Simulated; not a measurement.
Kick test of a cell of ZnSi₂N

It was reached by relaxing an invented guess, and it needn't be the stable form of this composition.

Method: DFT PBE, scalar-relativistic, plane waves, PAW. Cutoff 420 eV; k points 12×10×6 on the computed 4-atom cell (Γ-centred); Gaussian smearing, width 0.10 eV; no spin polarisation.

The cell below (4 atoms, space group Pmm2 (No. 25)) is relaxed within its symmetry.

```
Zn Si N
1.0
     2.89033    0.00000    0.00000
     0.00000    3.70340    0.00000
     0.00000    0.00000    5.51986
Zn Si N
1 2 1
Direct
  0.00000 0.00000 0.07725
  0.50000 0.50000 0.45820
  0.50000 0.00000 0.71378
  0.00000 0.50000 0.27076
```

For the test a repeat of it with 8 atoms (edges 3.70, 5.52, 5.78 Å) was strained at random (σ = 1.5 % a component), the atoms were moved at random (σ = 0.05 Å), and all was relaxed again on a coarse 6×4×4 mesh (in the run’s order of axes) with 0.20 eV smearing, with no symmetry imposed.

An odd number of electrons in the primitive cell allows no gap without spin; a larger cell or a magnetic state could open one.

Question: Is the structure stable against such a distortion?

Answer: It doesn't return. The energy falls by 15 meV/atom on that mesh, the volume changes by 0.7 %, and the end has space group Pmm2 (No. 25) at a loose tolerance. Relaxed again on an 8×6×6 mesh with 0.10 eV smearing, the new structure lies 10 meV/atom below the first (mesh in the axes of the run's cell; the cell below is made exact in the group named). Space group Pmm2 (No. 25), orthorhombic, a = 3.709 Å, b = 5.816 Å, c = 5.509 Å. Around Zn on its first site lie 2 N at 2.21 Å and 2 Si at 2.51 Å; Zn on its second site has 2 N at 2.09 Å and 2 Si at 2.46 Å; Si on its first site is surrounded by 2 N at 1.77–1.78 Å and 2 Si at 2.33 Å; around N on its first site lie 2 Si at 1.77 Å and 2 Zn at 2.21 Å; 2 more sites not described.

```
CELL_PARAMETERS angstrom
3.70876 0.00000 0.00000
0.00000 5.81609 0.00000
0.00000 0.00000 5.50893
ATOMIC_POSITIONS crystal
Zn 0.50000 0.50000 0.94352
Zn 0.50000 0.00000 0.90383
Si 0.00000 0.75037 0.54162
Si 0.00000 0.24963 0.54162
Si 0.50000 0.78300 0.28687
Si 0.50000 0.21700 0.28687
N 0.00000 0.50000 0.72570
N 0.00000 0.00000 0.72997
```

Wall times, where recorded: PBE single point (8 atoms), 6.5 s; PBE cell relaxation (3 runs, 4 to 8 atoms), 44 to 97 s each. They ran on one thread of Intel Xeon 6975P-C (Granite Rapids). Launch command: `dft run input.yaml --threads 1 --pin off --max-ram 2560MiB --backend cpu --events-out ev --progress --plain --runs-dir out`. Each time covers all that its run computed. The hosts were shared with other jobs. The program was a development build.
